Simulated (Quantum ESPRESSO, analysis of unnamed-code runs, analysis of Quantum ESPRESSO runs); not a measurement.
# Charge-transition level of the Co on the Ga site in GaAs (PBE) (Quantum ESPRESSO)

How near does this set-up come to the measured charge-transition level? Subject: Co on the Ga site in GaAs. Set-up: PBE, GBRV 1.5 PBE, 32-site cell, measured lattice, k: the single point 1/4 1/4 1/4 then 2x2x2 shifted, dielectric constants 10.9 and 12.9 (handbook). The model is a cell of 32 host atoms with 1 Ga taken out and 1 Co put in. The level is the Fermi energy at which two charge states have equal formation energy, after a correction for the images of the charge. The measured lattice removes the functional's error in the volume.

What was measured. (0/-1) level above the valence-band top: 0.16 eV (quoted in “First-principles investigation of the assumptions underlying model-Hamiltonian approaches to ferromagnetism of 3d impurities in III-V semiconductors”, 2004, Priya Mahadevan and Alex Zunger, quoting earlier work (2003)). The runs below try to reproduce this.

Program: Quantum ESPRESSO 7.5. Level of theory: Quantum ESPRESSO plane-wave DFT, PBE, GBRV 1.5 PBE potentials; relaxation of all atoms of a defect supercell. Results are calculated unless marked as measured.

## (1) Set-up

The cell holds 32 atoms: 15 Ga, 1 Co and 16 As. Cell: a = 9.792 Å, b = 9.792 Å, c = 9.792 Å, α = 109.5°, β = 109.5°, γ = 109.5°. It derives from GaAs (space group F-43m). Nearest the centre at fractional (0.250, 0.500, 0.250): Co7 at 0.05 Å, As22 at 2.42 Å, As28 at 2.43 Å, As23 at 2.47 Å, As19 at 2.49 Å, Ga4 at 3.95 Å, Ga1 at 3.96 Å, Ga3 at 3.96 Å.

The host's primitive cell comes from a first run (Quantum ESPRESSO plane-wave DFT, PBE, GBRV 1.5 PBE potentials; relaxation of all atoms of a defect-free cell): vectors of 3.998, 3.998 and 3.998 Å. That is 22.59 Å³ an atom. The supercell is built on it.

## (2) Relaxation, charge 0

Every later number rests on the structure around the defect, so the atoms are relaxed at the host's lattice first.

pw.in

```
&CONTROL
  calculation = 'relax'
  prefix = 'pwscf'
  outdir = './tmp'
  pseudo_dir = './pseudo'
  tprnfor = .true.
  disk_io = 'low'
  nstep = 70
  forc_conv_thr = 0.00078
  etot_conv_thr = 0.0001
/
&SYSTEM
  ibrav = 0
  nat = 32
  ntyp = 3
  ecutwfc = 45
  ecutrho = 360
  nbnd = 197
  occupations = 'smearing'
  smearing = 'fd'
  degauss = 0.00073499
  nspin = 2
  starting_magnetization(1) = 0.0263
  starting_magnetization(2) = 0.0294
  starting_magnetization(3) = 0.1
  tot_magnetization = 4
  nosym = .true.
/
&ELECTRONS
  conv_thr = 3d-08
  electron_maxstep = 100
  mixing_beta = 0.3
/
&IONS
  ion_dynamics = 'bfgs'
/
ATOMIC_SPECIES
Ga    69.7230 ga_pbe_v1.4.uspp.F.UPF
Co    58.9332 co_pbe_v1.2.uspp.F.UPF
As    74.9216 as_pbe_v1.uspp.F.UPF
CELL_PARAMETERS angstrom
  -5.6537000000    5.6537000000   -5.6537000000
   5.6537000000    5.6537000000    5.6537000000
   5.6537000000   -5.6537000000   -5.6537000000
ATOMIC_POSITIONS crystal
Ga    -0.0004714780    0.0050949121    0.0007262751
Ga     0.0032770402    0.2493188695    0.7471065149
Ga     0.0056559703    0.5033808642    0.5008974839
Ga     0.0017730390    0.7457360295    0.2497981103
Ga     0.2487263437   -0.0046498126    0.7447583159
Ga     0.2495110788    0.2456381036    0.4950903735
Co     0.2467846196    0.4963227606    0.2516230651
Ga     0.2555488970    0.7507959230    0.0035517009
Ga     0.5057484129    0.0024106387    0.5046818802
Ga     0.4961369770    0.2462892941    0.2511234772
Ga     0.5037227386    0.5018161512   -0.0022561083
Ga     0.4952151035    0.7492016521    0.7510626897
Ga     0.7464748382    0.0018358769    0.2519421176
Ga     0.7539092929    0.2513725640    0.0057079191
Ga     0.7446283483    0.5000789081    0.7480361116
Ga     0.7554794753    0.7553461933    0.5037331917
As     0.0024783053    0.0062051534    0.7531290781
As    -0.0025999198    0.2535822048    0.4997132589
As    -0.0042654570    0.4989128429    0.2518171237
As    -0.0017410542    0.7492812826    0.0040820554
As     0.2528020104    0.0048693948    0.5057420162
As     0.2526244298    0.2523778835    0.2471431134
As     0.2528887618    0.4971955186   -0.0020838902
As     0.2463977583    0.7453675114    0.7504635263
As     0.4944537927   -0.0051108622    0.2456074597
As     0.5006354186    0.2552776983    0.0039543618
As     0.5012936563    0.4953911100    0.7482611742
As     0.5013835735    0.7470105344    0.4958941754
As     0.7450151362   -0.0057084211   -0.0030063866
As     0.7518503294    0.2544183618    0.7556870145
As     0.7521554325    0.4993459002    0.5050068318
As     0.7536312128    0.7562045291    0.2536759634
K_POINTS crystal
1
0.25 0.25 0.25 1.0
```

Command:

```bash
OMP_NUM_THREADS=1 mpirun -n 4 pw.x -in pw.in > pw.out
```

What it wrote:

```text
This program is part of the open-source Quantum ESPRESSO suite
     for quantum simulation of materials; please cite
         "P. Giannozzi et al., J. Phys.:Condens. Matter 21 395502 (2009);
         "P. Giannozzi et al., J. Phys.:Condens. Matter 29 465901 (2017);
         "P. Giannozzi et al., J. Chem. Phys. 152 154105 (2020);
          URL
     in publications or presentations arising from this work. More details at

     Subspace diagonalization in iterative solution of the eigenvalue problem:
     one sub-group per band group will be used
     scalapack distributed-memory algorithm (size of sub-group:  2*  2 procs)

     --------------------
     sticks:   dense  smooth     PW     G-vecs:    dense   smooth      PW
     Min        2307    1155    311               140553    49708    6969
     Max        2310    1156    312               140554    49712    6972
     Sum        9231    4621   1247               562213   198837   27883

     Using Slab Decomposition

     bravais-lattice index     =            0
     lattice parameter (alat)  =      18.5051  a.u.
     unit-cell volume          =    4878.1469 (a.u.)^3
     number of atoms/cell      =           32
     number of atomic types    =            3
     number of electrons       =       382.00 (up: 193.00, down: 189.00)
     number of Kohn-Sham states=          197
     kinetic-energy cutoff     =      45.0000  Ry
     charge density cutoff     =     360.0000  Ry
     scf convergence threshold =      3.0E-08
     mixing beta               =       0.3000
     number of iterations used =            8  plain     mixing
     energy convergence thresh.=      1.0E-04
     force convergence thresh. =      7.8E-04
     Exchange-correlation= SLA  PW   PBE  PBE
                           (   1   4   3   4   0   0   0)
     nstep                     =           70

     celldm(1)=  18.505135  celldm(2)=   0.000000  celldm(3)=   0.000000
     celldm(4)=   0.000000  celldm(5)=   0.000000  celldm(6)=   0.000000

     crystal axes: (cart. coord. in units of alat)
               a(1) = (  -0.577350   0.577350  -0.577350 )
               a(2) = (   0.577350   0.577350   0.577350 )
               a(3) = (   0.577350  -0.577350  -0.577350 )

     reciprocal axes: (cart. coord. in units 2 pi/alat)
               b(1) = (  0.000000  0.866025 -0.866025 )
               b(2) = (  0.866025  0.866025 -0.000000 )
               b(3) = (  0.866025  0.000000 -0.866025 )

     PseudoPot. # 1 for Ga read from file:
     ga_pbe_v1.4.uspp.F.UPF
     Pseudo is Ultrasoft + core correction, Zval = 19.0
     Generated by new atomic code, or converted to UPF format
     Using radial grid of  871 points,  6 beta functions with:
                l(1) =   0
                l(2) =   0
                l(3) =   1
                l(4) =   1
                l(5) =   2
                l(6) =   2
     Q(r) pseudized with  8 coefficients,  rinner =    1.250   1.250   1.250
                                                       1.250   1.250

     PseudoPot. # 2 for Co read from file:
     co_pbe_v1.2.uspp.F.UPF
     Pseudo is Ultrasoft + core correction, Zval = 17.0
     Generated by new atomic code, or converted to UPF format
     Using radial grid of  863 points,  6 beta functions with:
                l(1) =   0
                l(2) =   0
                l(3) =   1
                l(4) =   1
                l(5) =   2
                l(6) =   2
     Q(r) pseudized with  8 coefficients,  rinner =    1.200   1.200   1.200
                                                       1.200   1.200

     PseudoPot. # 3 for As read from file:
     as_pbe_v1.uspp.F.UPF
     Pseudo is Ultrasoft + core correction, Zval =  5.0
     Generated by new atomic code, or converted to UPF format
     Using radial grid of  875 points,  6 beta functions with:
                l(1) =   0
                l(2) =   0
                l(3) =   1
                l(4) =   1
                l(5) =   2
                l(6) =   2
     Q(r) pseudized with  8 coefficients,  rinner =    1.300   1.300   1.300
                                                       1.300   1.300

     atomic species   valence    mass     pseudopotential
     Ga               19.00    69.72300     Ga( 1.00)
     Co               17.00    58.93320     Co( 1.00)
     As                5.00    74.92160     As( 1.00)

     Starting magnetic structure
     atomic species   magnetization
     Ga              0.026
     Co              0.029
     As              0.100

     No symmetry found

   Cartesian axes

     site n.     atom                  positions (alat units)
         1        Ga     tau(   1) = (   0.0036331   0.0022500   0.0027944  )
         2        Ga     tau(   2) = (   0.5733945  -0.2855058  -0.2892898  )
         3        Ga     tau(   3) = (   0.5765549   0.0046993  -0.0018317  )
         4        Ga     tau(   4) = (   0.5737482   0.2873536   0.2853062  )
         5        Ga     tau(   5) = (   0.2836996  -0.2890688  -0.5762732  )
         6        Ga     tau(   6) = (   0.2836045   0.0000340  -0.2880766  )
         7        Co     tau(   7) = (   0.2893456   0.2837586  -0.0012037  )
         8        Ga     tau(   8) = (   0.2879816   0.5789629   0.2838804  )
         9        Ga     tau(   9) = (   0.0007760   0.0020075  -0.5819804  )
        10        Ga     tau(  10) = (   0.0007366   0.2836538  -0.2892358  )
        11        Ga     tau(  11) = (  -0.0024033   0.5818507   0.0002018  )
        12        Ga     tau(  12) = (   0.5802654   0.2848381  -0.2869870  )
        13        Ga     tau(  13) = (  -0.2844587   0.2865785  -0.5753764  )
        14        Ga     tau(  14) = (  -0.2868442   0.5771043  -0.2934352  )
        15        Ga     tau(  15) = (   0.2906882   0.2867532  -0.5730695  )
        16        Ga     tau(  16) = (   0.2907535   0.5814451  -0.2909074  )
        17        As     tau(  17) = (   0.4369710  -0.4298059  -0.4326676  )
        18        As     tau(  18) = (   0.4364164  -0.1436049  -0.1406028  )
        19        As     tau(  19) = (   0.4358968   0.1401981   0.1451234  )
        20        As     tau(  20) = (   0.4359597   0.4292358   0.4312462  )
        21        As     tau(  21) = (   0.1488463  -0.1432236  -0.4351343  )
        22        As     tau(  22) = (   0.1425458   0.1488751  -0.1428305  )
        23        As     tau(  23) = (   0.1398474   0.4342645   0.1422537  )
        24        As     tau(  24) = (   0.7213606   0.1393156  -0.1452000  )
        25        As     tau(  25) = (  -0.1466223   0.1407207  -0.4302253  )
[...]
atom  10 (R=0.100)  charge= 16.8760  magn=  0.0128
     atom  11 (R=0.100)  charge= 16.8762  magn=  0.0123
     atom  12 (R=0.100)  charge= 16.8758  magn=  0.0128
     atom  13 (R=0.100)  charge= 16.8772  magn=  0.0071
     atom  14 (R=0.100)  charge= 16.8758  magn=  0.0126
     atom  15 (R=0.100)  charge= 16.8778  magn=  0.0065
     atom  16 (R=0.100)  charge= 16.8758  magn=  0.0126
[...]
atom  25 (R=0.099)  charge=  2.4612  magn=  0.0289
     atom  26 (R=0.099)  charge=  2.4616  magn=  0.0284
     atom  27 (R=0.099)  charge=  2.4619  magn=  0.0281
     atom  28 (R=0.099)  charge=  2.4605  magn=  0.0759
     atom  29 (R=0.099)  charge=  2.4615  magn=  0.0288
     atom  30 (R=0.099)  charge=  2.4620  magn=  0.0281
     atom  31 (R=0.099)  charge=  2.4624  magn=  0.0280
     atom  32 (R=0.099)  charge=  2.4614  magn=  0.0288

     End of self-consistent calculation

 ------ SPIN UP ------------

          k = 0.4330 0.4330-0.4330 ( 24868 PWs)   bands (ev):

   -89.1391 -87.1241 -87.1231 -87.1229 -87.1210 -87.1207 -87.1199 -87.1197
   -87.1196 -87.1194 -87.0970 -87.0968 -87.0961 -87.0959 -87.0956 -87.0950
   -87.0946 -87.0946 -87.0945 -87.0944 -87.0942 -87.0941 -87.0939 -87.0939
   -87.0939 -87.0938 -87.0934 -87.0931 -87.0926 -87.0926 -87.0925 -87.0924
   -87.0923 -87.0923 -87.0920 -87.0920 -87.0919 -87.0919 -87.0917 -87.0916
   -87.0912 -87.0903 -87.0902 -87.0898 -87.0893 -87.0889 -52.4245 -52.3992
   -52.3697  -7.6153  -7.6149  -7.6145  -7.6140  -7.6136  -7.6132  -7.6130
    -7.6126  -7.6106  -7.5836  -7.5830  -7.5826  -7.5652  -7.5516  -7.5513
    -7.5511  -7.5134  -7.5133  -7.5129  -7.5125  -7.5122  -7.5043  -7.5042
    -7.5041  -7.4987  -7.4943  -7.4942  -7.4938  -7.4915  -7.4909  -7.4905
    -7.4904  -7.4888  -7.4865  -7.4858  -7.4854  -7.4850  -7.4847  -7.4847
    -7.4808  -7.4793  -7.4785  -7.4783  -7.4781  -7.4776  -7.4680  -7.4664
    -7.4659  -7.4649  -7.4648  -7.4647  -7.4488  -7.4483  -7.4481  -7.4478
    -7.4444  -7.4429  -7.4426  -7.4423  -7.4421  -7.4411  -7.4405  -7.4401
    -7.4345  -7.4343  -7.4338  -7.4332  -7.4326  -7.4319  -7.4309  -7.4307
    -7.4303  -7.4298  -7.4295  -7.4293  -4.7716  -4.7707  -4.7702  -4.6526
[...]
7.1645   8.7358   8.7373   8.7384   8.9421

 ------ SPIN DOWN ----------

          k = 0.4330 0.4330-0.4330 ( 24868 PWs)   bands (ev):

[...]
-3.3849  -3.3838  -3.3828  -3.3792  -3.3769  -3.3721  -3.3716  -3.3708
    -3.2772  -3.2765  -3.2757  -3.1443   0.9896   0.9917   0.9931   1.0307
     1.0316   1.0360   1.0377   1.0395   1.0435   1.0442   1.0453   2.1768
     3.1241   3.1246   3.1256   3.6888   3.9576   3.9589   4.0246   4.0262
     4.0272   4.0954   4.0973   4.0978   4.2237   4.2250   4.2254   4.4703
     5.1890   5.1907   5.2376   5.2389   5.2399   5.2416   5.2420   5.2442
     5.2721   5.3213   5.3227   5.3232   6.1161   6.1199   6.1237   6.3767
     6.3787   6.6309   6.6326   6.6327   6.9668   6.9698   7.9788   7.9822
     7.9853   8.7876   8.7886   8.7895   8.9975

     the spin up/dw Fermi energies are     7.5610    6.9683 ev

!    total energy              =   -7173.47634779 Ry
     estimated scf accuracy    <          1.6E-10 Ry
     smearing contrib. (-TS)   =      -0.00101483 Ry
     internal energy E=F+TS    =   -7173.47533296 Ry

     The total energy is F=E-TS. E is the sum of the following terms:
     one-electron contribution =   -6374.12353749 Ry
     hartree contribution      =    3312.79005540 Ry
     xc contribution           =   -1266.51477904 Ry
     ewald contribution        =   -2845.62707183 Ry

     total magnetization       =     4.00 Bohr mag/cell
     absolute magnetization    =     4.03 Bohr mag/cell

     convergence has been achieved in  14 iterations

     Forces acting on atoms (cartesian axes, Ry/au):

     atom    1 type  1   force =     0.00017391    0.00003022    0.00022698
     atom    2 type  1   force =    -0.00005323   -0.00013934   -0.00011864
     atom    3 type  1   force =    -0.00019498    0.00006233   -0.00031246
     atom    4 type  1   force =    -0.00022962   -0.00001823    0.00016209
     atom    5 type  1   force =    -0.00072048    0.00014841    0.00053590
     atom    6 type  1   force =    -0.00017945    0.00020080   -0.00026725
     atom    7 type  2   force =     0.00016763   -0.00014028   -0.00038739
     atom    8 type  1   force =    -0.00001323    0.00034930   -0.00039633
     atom    9 type  1   force =    -0.00018469   -0.00023534    0.00004210
     atom   10 type  1   force =    -0.00027884   -0.00007914    0.00004924
     atom   11 type  1   force =    -0.00016035   -0.00012188    0.00003560
     atom   12 type  1   force =     0.00055102    0.00032070   -0.00012764
     atom   13 type  1   force =     0.00006613   -0.00008750   -0.00012249
     atom   14 type  1   force =     0.00006703   -0.00005474    0.00007455
     atom   15 type  1   force =    -0.00003170   -0.00002937    0.00029383
     atom   16 type  1   force =     0.00028787    0.00038397    0.00012603
[...]
atom   25 type  3   force =    -0.00070033    0.00001452    0.00004848
     atom   26 type  3   force =     0.00023264   -0.00008938    0.00032032
     atom   27 type  3   force =    -0.00031256    0.00043688   -0.00067062
     atom   28 type  3   force =    -0.00034775    0.00017348    0.00001918
     atom   29 type  3   force =     0.00002553   -0.00024922   -0.00024963
     atom   30 type  3   force =     0.00027841   -0.00030032    0.00055843
     atom   31 type  3   force =     0.00060723   -0.00025525   -0.00039356
     atom   32 type  3   force =     0.00046279    0.00012411    0.00020672

     Total force =     0.002800     Total SCF correction =     0.000045
     Energy error            =      3.4E-05 Ry
     Gradient error          =      7.8E-04 Ry/Bohr

     bfgs converged in  15 scf cycles and  14 bfgs steps
     (criteria: energy <  1.0E-04 Ry, force <  7.8E-04 Ry/Bohr)

     End of BFGS Geometry Optimization

     Final energy             =   -7173.4763477860 Ry

     File ./tmp/pwscf.bfgs deleted, as requested
Begin final coordinates

ATOMIC_POSITIONS (crystal)
Ga               0.0036444557        0.0028894479        0.0039449406
Ga               0.0043534980        0.2538732958        0.7536006262
Ga              -0.0003031418        0.5003584280        0.4973012821
Ga               0.0001716191        0.7467662674        0.2509038858
Ga               0.2505988354        0.0005733404        0.7514643477
Ga               0.2498530117        0.2489138959        0.4969616102
Co               0.2504071486        0.5001316666        0.2504657589
Ga               0.2502159226        0.7468218033        0.0003399995
Ga               0.5016209898       -0.0021501058        0.5019382777
Ga               0.4964925127        0.2497925005        0.2507324549
Ga               0.4971514585        0.5002887898        0.0001947469
Ga               0.5002374112        0.7499693077        0.7471420276
Ga               0.7499540109       -0.0000357409        0.2502848911
Ga               0.7537700898        0.2537124007        0.0044131212
Ga               0.7502171340        0.5001281591        0.7507321534
Ga               0.7470831291        0.7502505821        0.5009614803
[...]
As               0.4996997214        0.0000185009        0.2510451002
As               0.5009290159        0.2509647519        0.0016147346
As               0.4992099279        0.4996469614        0.7497564278
As               0.4884585495        0.7385176691        0.4887898180
As               0.7504099555        0.0001946553        0.0000519515
As               0.7517060434        0.2505636682        0.7517026193
As               0.7496212087        0.4999196079        0.4999652854
As               0.7501075356        0.7495900339        0.2507011791
End final coordinates

=------------------------------------------------------------------------------=
   JOB DONE.
=------------------------------------------------------------------------------=
```

The job ended after 57 min (4 MPI ranks of Arm Neoverse V2, shared host; peak memory 2.9 GiB).

(Continued in part 2 of 4.)

[Logs are printed without paths, hosts, clocks, repeated set-up lines and the standing remarks that a program may print on its own settings, such as how far it seeks lower states.]

[Hosts, paths, dates, database ids (printed as entryN), source tags and the programs' standing remarks are cut or masked in the printed files.]

[For some hosts the program warned that the k-mesh of the response run may be too coarse for force constants and the static dielectric constant; such warnings are not shown here.]
